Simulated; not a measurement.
**Z2 indices of BaO$_{2}$ (computed with an electronic-structure code)**

Space group I4/mmm (No. 139), 3 atoms in the cell of the first input below: a = 4.335 Å, b = 4.335 Å, c = 4.335 Å, α = 128.13°, β = 128.13°, γ = 76.41°.

The volume is a measured one, the structure type a prototype's, with its volume kept and shape and atoms relaxed (pressure 2.9 GPa with this functional, without spin–orbit coupling). Functional: PBE.

Input:

```yaml
crystal:
  lattice:
    - [-1.8959929356, 1.8959929356, 3.4065140619]
    - [1.8959929356, -1.8959929356, 3.4065140619]
    - [1.8959929356, 1.8959929356, -3.4065140619]
  atoms:
    - { symbol: Ba, position: [0.0, 0.0, 0.0] }
    - { symbol: O, position: [0.3909308129, 0.3909308129, 0.0] }
    - { symbol: O, position: [0.6090691871, 0.6090691871, 0.0] }
basis:
  ecutwfc: 420
  ecutrho_ratio: 4
kpoints:
  mp_grid: { grid: [8, 8, 8] }
hamiltonian:
  xc: pbe
scf:
  occupations: { method: gaussian, width: 0.05 }
output:
  forces: true
  stress: true
  eigenvalues: true
  populations: true
  topological_invariants: true
magnetization:
  noncollinear: true
  spin_orbit: true
```

```bash
dft run input.yaml --threads 4 --pin off --max-ram 9216MiB --backend cpu --events-out ev --progress --plain --runs-dir out
```

Time: 13 s on 4 threads of AMD EPYC 9R45 96-Core Processor (Zen 5), on a shared host, peak memory 0.86 GiB.

Without spin–orbit coupling the gap on a 12×12×12 mesh is 2.30 eV. With it, in a separate run (self-consistent on 10×10×10, bands on 16×16×16), a gap of 2.29 eV parts the filled from the empty bands (a gap on a mesh is an upper bound, as the edges may lie between its points, so gaps on unlike meshes don't measure the coupling's effect alone). The indices are those of the lowest 22 bands, and their direct separation from the next band is open.

Odd-parity bands among them at the eight time-reversal-invariant momenta (inversion centre at 0.000 0.000 0.000):

| k | odd bands |
| --- | --- |
| 0.0 0.0 0.0 | 12 |
| 0.0 0.0 0.5 | 12 |
| 0.0 0.5 0.0 | 14 |
| 0.0 0.5 0.5 | 14 |
| 0.5 0.0 0.0 | 14 |
| 0.5 0.0 0.5 | 14 |
| 0.5 0.5 0.0 | 12 |
| 0.5 0.5 0.5 | 12 |

Problem. What are the Z2 indices by the rule of Fu and Kane?

Solution. Each Kramers pair counts once, so δ = (−1)^(odd bands / 2): +, +, −, −, −, −, +, +. The product of all eight gives ν0, the products over the planes k_i = 1/2 the weak indices: (0;000). The Wilson-loop planes give (0;000).

Problem. The cell is scaled in volume by 0.96 and 1.05 with the atoms carried along. Do the indices change?

Solution. No.

| volume ratio | pressure with spin–orbit coupling (GPa) | smallest direct separation sampled (eV) | at k | separation | Z2 |
| --- | --- | --- | --- | --- | --- |
| 0.96 | 7.0 | 2.224 | -0.50 -0.50 -0.50 | open | (0;000) |
| 1.00 | 2.9 | 2.290 | -0.50 -0.50 -0.50 | open | (0;000) |
| 1.05 | -1.2 | 2.360 | -0.50 -0.50 -0.50 | open | (0;000) |

Caveats: Kohn–Sham gaps are too small; Z2 indices don't see topology that rests on crystal symmetry, and an even number of inversions cancels; atoms feel forces of up to 0.38 eV/Å at volume ratio 0.96; atoms feel forces of up to 0.39 eV/Å at volume ratio 1.05; the cell shown stands at 2.9 GPa, so it isn't this functional's equilibrium.

BaO₂ is a trivial insulator in both its strong and weak indices, and stays so at all three volumes. The change from 12 to 14 odd bands isn't a band inversion. It follows from filled barium semicore shells and closed-shell peroxide ions: the peroxide centre lies away from the inversion centre used, so at half of the momenta a Bloch phase reverses the parity of every peroxide orbital. The negative signs therefore cancel, as expected for an atomic limit. Spin–orbit coupling has little opportunity to alter this, since the upper valence states are mainly oxygen π* in character and the heavy barium p shell is filled well below them.

The sampled direct separation grows with volume at every step. Probably the bands narrow as the ions move apart, while the stretched O–O bond lowers the filled π* levels; the data don't separate these effects. Because real compression would shorten the stiff peroxide bond much less than uniform scaling does, this trend isn't the material's true pressure response.
